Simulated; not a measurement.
An input:

```yaml
crystal:
  lattice:
    - [0.0, 1.6904267604, 1.6904267604]
    - [1.6904267604, 0.0, 1.6904267604]
    - [1.6904267604, 1.6904267604, 0.0]
  atoms:
    - { symbol: Ni, position: [0.0, 0.0, 0.0], spin: 0.807 }
hamiltonian:
  xc: r2scan
  pseudopotentials:
    kind: paw
    paw:
      Ni: "pseudopotentials/Ni.paw"
basis:
  ecutwfc: 500
  fft_grid_basis: typed
kpoints:
  mp_grid: { grid: [25, 25, 25], shift: [0, 0, 0] }
magnetization:
  spin_polarized: true
scf:
  occupations: { method: fermi_dirac, width: 0.05 }
output:
  stress: true
```

Output

```
Engine: dft, x86_64-unknown-linux-gnu
Pseudopotentials: kind: paw
Pseudopotential: Ni, paw, valence charge 18, recommended cutoff 500 eV (meta_gga) 
Functional definition: r2SCAN
  parameter k0 = 0.174
  parameter k1 = 0.065
  parameter a1 = 4.9479
  exchange = r2scan_x(k0 = k0, k1 = k1, a1 = a1)
  correlation = r2scan_c
Crystal: 1 atoms, lattice volume = 9.661 Å³
Basis set: ecut = 500 eV, 259 PW (Γ), exchange–correlation on 72×72×72 points (64 copies of the dense FFT grid, shifted against one another)
Bands: 14, of which v1, the nominal top of the filled ones, is band 9 counted from 1 (8 counted from 0)
Symmetry: 48 space group operations
Space group: Fm-3m (ITA 225), of the structure as read, at distance tolerance 2.1e-5 Å
Magnetic group: BNS 225.116 (UNI 1618), of the structure as read, at distance tolerance 2.1e-5 Å
k-points: 455 of 15625
Non-local potential: Ni, projectors of the file, l = 0: 3, l = 1: 2, l = 2: 3, l = 3: 1
PAW form: soft (Blöchl's): semilocal exchange-correlation on the pseudo side does not see the compensation charge
PAW frozen core: Ni, regenerated for the run's functional (the file was generated under x = pbe(κ = 0.804, μ = 0.2195149727645171), c = pbe(β = 0.06672455060314922))
PAW one-centre angular grid: Ni, 590 points (default); XC on 160 Gauss nodes
Initial density: superposition of atomic densities (chi_scale 0.1, normalization cell)
Starting moments: Σ|m| = 0.807 μB on 1 of 1 site
Initial wavefunctions: pseudopotential atomic-orbital guess
Functional: x = r2scan, c = r2scan; τ floored in thin density (d = 2e-4 eV/Å³)
SCF iter   1: F=—  HF=-5844.139690 eV  |F-HF|=—  |Δ(HF+E_count)|=         —  Δρ=9.20e-2 (↑2.19e-2 ↓9.20e-2)  dr2=7.19e-1  dr2_τ=8.29e-3  dr2_m=1.14e-1  M=0.842 μB ∫|m|=0.910 μB  β_m=1.00  ethr=3.10e-3  ⟨swp⟩=5.8  Hψ=67814  notcnv=0
Mixer restart at iter 1: flushing history
SCF iter   2: F=—  HF=-5844.108726 eV  |F-HF|=—  |Δ(HF+E_count)|=   3.10e-2  Δρ=4.11e-2 (↑3.95e-2 ↓4.11e-2)  dr2=2.73e-1  dr2_τ=2.44e-3  dr2_m=1.53e-3  M=0.789 μB ∫|m|=0.907 μB  β_m=1.00  ethr=3.10e-3  ⟨swp⟩=2.9  Hψ=28303  notcnv=0  defer=338  κ⁻¹=1.0e0(r=1)
SCF iter   3: F=—  HF=-5844.446714 eV  |F-HF|=—  |Δ(HF+E_count)|=         —  Δρ=1.94e-2 (↑1.94e-2 ↓1.57e-2)  dr2=3.93e-2  dr2_τ=1.93e-4  dr2_m=1.52e-3  M=0.801 μB ∫|m|=0.933 μB  β_m=1.00  ethr=1.52e-3  ⟨swp⟩=3.1  Hψ=22384  notcnv=0  defer=339
Mixer restart at iter 3: flushing history
SCF iter   4: F=—  HF=-5844.767850 eV  |F-HF|=—  |Δ(HF+E_count)|=   3.21e-1  Δρ=1.27e-2 (↑9.16e-3 ↓1.27e-2)  dr2=1.49e-2  dr2_τ=1.96e-4  dr2_m=3.52e-4  M=0.784 μB ∫|m|=0.929 μB  β_m=1.00  ethr=2.18e-4  ⟨swp⟩=3.5  Hψ=26772  notcnv=0  defer=355  κ⁻¹=1.0e0(r=1)
SCF iter   5: F=—  HF=-5845.107880 eV  |F-HF|=—  |Δ(HF+E_count)|=   3.40e-1  Δρ=1.25e-2 (↑5.99e-3 ↓1.25e-2)  dr2=1.67e-2  dr2_τ=5.34e-5  dr2_m=1.23e-3  M=0.748 μB ∫|m|=0.904 μB  β_m=1.00  ethr=8.30e-5  ⟨swp⟩=3.0  Hψ=29230  notcnv=0  defer=372  κ⁻¹=2.2e-1(r=2)
SCF iter   6: F=—  HF=-5844.971954 eV  |F-HF|=—  |Δ(HF+E_count)|=   1.36e-1  Δρ=1.65e-2 (↑8.38e-3 ↓1.65e-2)  dr2=2.74e-2  dr2_τ=9.07e-5  dr2_m=1.85e-3  M=0.763 μB ∫|m|=0.916 μB  β_m=1.00  ethr=8.30e-5  ⟨swp⟩=2.5  Hψ=26391  notcnv=0  defer=401  κ⁻¹=5.2e-2(r=3)
SCF iter   7: F=—  HF=-5845.214657 eV  |F-HF|=—  |Δ(HF+E_count)|=   2.43e-1  Δρ=6.29e-3 (↑3.27e-3 ↓6.29e-3)  dr2=5.30e-3  dr2_τ=5.58e-6  dr2_m=2.34e-4  M=0.726 μB ∫|m|=0.880 μB  β_m=1.00  ethr=8.30e-5  ⟨swp⟩=3.0  Hψ=27965  notcnv=0  defer=405  κ⁻¹=5.8e-4(r=4)
SCF iter   8: F=—  HF=-5845.237156 eV  |F-HF|=—  |Δ(HF+E_count)|=   2.25e-2  Δρ=1.71e-3 (↑3.60e-4 ↓1.71e-3)  dr2=1.84e-4  dr2_τ=3.84e-7  dr2_m=6.91e-5  M=0.711 μB ∫|m|=0.860 μB  β_m=1.00  ethr=2.95e-5  ⟨swp⟩=2.4  Hψ=25126  notcnv=0  defer=412  κ⁻¹=1.3e-4(r=5)
SCF iter   9: F=—  HF=-5845.237711 eV  |F-HF|=—  |Δ(HF+E_count)|=   5.55e-4  Δρ=4.44e-4 (↑2.42e-4 ↓4.44e-4)  dr2=2.39e-5  dr2_τ=4.18e-8  dr2_m=1.66e-6  M=0.709 μB ∫|m|=0.856 μB  β_m=1.00  ethr=1.02e-6  ⟨swp⟩=2.1  Hψ=17302  notcnv=0  defer=412  κ⁻¹=3.3e-5(r=6)
SCF iter  10: F=—  HF=-5845.238164 eV  |F-HF|=—  |Δ(HF+E_count)|=   4.53e-4  Δρ=3.81e-4 (↑6.82e-5 ↓3.81e-4)  dr2=9.19e-6  dr2_τ=1.50e-8  dr2_m=2.68e-6  M=0.707 μB ∫|m|=0.854 μB  β_m=1.00  ethr=1.33e-7  ⟨swp⟩=2.0  Hψ=20943  notcnv=0  defer=412  κ⁻¹=9.2e-6(r=7)
SCF iter  11: F=—  HF=-5845.238292 eV  |F-HF|=—  |Δ(HF+E_count)|=   1.28e-4  Δρ=3.34e-4 (↑4.88e-5 ↓3.34e-4)  dr2=5.58e-6  dr2_τ=1.20e-8  dr2_m=2.59e-6  M=0.706 μB ∫|m|=0.853 μB  β_m=1.00  ethr=5.11e-8  ⟨swp⟩=2.5  Hψ=17545  notcnv=0  defer=412  κ⁻¹=3.2e-7(r=8)
SCF iter  12: F=—  HF=-5845.238395 eV  |F-HF|=—  |Δ(HF+E_count)|=   1.03e-4  Δρ=2.66e-5 (↑1.61e-5 ↓2.66e-5)  dr2=3.70e-8  dr2_τ=7.97e-10  dr2_m=1.79e-8  M=0.703 μB ∫|m|=0.848 μB  β_m=1.00  ethr=3.10e-8  ⟨swp⟩=2.2  Hψ=21448  notcnv=0  defer=414  κ⁻¹=9.8e-8(r=8)
SCF iter  13: F=—  HF=-5845.238399 eV  |F-HF|=—  |Δ(HF+E_count)|=   4.60e-6  Δρ=2.34e-5 (↑1.90e-5 ↓2.34e-5)  dr2=5.47e-9  dr2_τ=5.24e-10  dr2_m=3.51e-8  M=0.703 μB ∫|m|=0.849 μB  β_m=1.00  ethr=2.05e-10  ⟨swp⟩=2.8  Hψ=23361  notcnv=0  defer=414  κ⁻¹=6.9e-8(r=8)
SCF iter  14: F=—  HF=-5845.238401 eV  |F-HF|=—  |Δ(HF+E_count)|=   1.14e-6  Δρ=6.47e-6 (↑2.39e-6 ↓6.47e-6)  dr2=1.90e-9  dr2_τ=2.62e-11  dr2_m=1.04e-9  M=0.703 μB ∫|m|=0.849 μB  β_m=1.00  ethr=3.04e-11  ⟨swp⟩=3.3  Hψ=26891  notcnv=0  defer=414  κ⁻¹=3.7e-8(r=8)
SCF iter  15: F=-5845.238401 eV  HF=-5845.238401 eV  |F-HF|=1.87e-9  |Δ(HF+E_count)|=   2.18e-7  Δρ=5.80e-7 (↑5.80e-7 ↓3.92e-7)  dr2=2.00e-11  dr2_τ=6.10e-13  dr2_m=3.51e-12  M=0.703 μB ∫|m|=0.849 μB  ethr=1.06e-11  ⟨swp⟩=2.2  Hψ=50090  notcnv=0
SCF 1 converged in 15 iterations: F = -5845.238401 eV  dr2 = 2.00e-11
this state was not tested for a lower state beside it, because the mixer in use, unlike msr1, does not test its closes by its own steps (another_mixer; see scf.mixing.algorithm and scf.lower_state_search)
SCF converged after 15 iterations
Magnetization: 0.7033 μB (9.3516 up, 8.6484 down)
Absolute magnetization: 0.8501 μB (∫|ρ↑−ρ↓|, with the PAW one-centre terms)
Spin contamination: 0.0155 ħ² per cell (⟨S²⟩ above its minimum at these occupations)
Per-site moments (μB) at R_I (Å): [(0.7631454519424954, 0.986132585936889)]
Free energy (F): -5845.238401 eV
Harris-Foulkes:  -5845.238401 eV  (|F-HF|=1.87e-9)
Internal energy: -5845.228642 eV  (E = F + TS)
E sigma→0 (E₀):  -5845.233521 eV
Entropy (-TS):   -0.009759 eV (-9.759 meV/atom)
Fermi energy:    20.971001 eV
--- Per-component energies (eV) ---
  E_band       = -263.982573
  E_kinetic    = 284.223522
  E_local      = -3244.895526  (includes V_loc(G=0)·N_el)
  E_nonlocal   = 639.602893
  E_hartree    = 1362.851493
  E_xc         = -79.900748
  E_vxc        = -118.696305  (∫ρ·V_xc dr)
  E_paw        = -1643.318489  (= ΣΔE_a)
  E_vpaw       = -558.747044  (= ΣTr[D̂ρ^β])
  E_aug_tail   = 0.000240  (compensation charges beyond the density's cutoff)
  E_vtau       = 8.826811  (kinetic-family band-sum trace: ∫τ·v_τ [+ j·A + Jᵃ·Aᵃ] dr)
  E_ewald      = -3163.491959
  E_core_change = -0.300069  (= ΣΔE_core)
  E_smearing   = -0.009759  (= −TS)
  E_closure    = -0.000000  (closes the sum)
  Σ components = -5845.238401   (vs F -5845.238401, Δ=0.00e0)
--- Stress (GPa, compression-positive) ---
       22.960630      -0.000000      -0.000000
        0.000000      22.960630       0.000000
       -0.000000       0.000000      22.960630
  P = ⅓ Tr σ = 22.9606 GPa (229.606 kbar)
```

Time and hardware: the r2SCAN equation of state behind this took 43 s on one thread (processor not recorded). The program was a development build.
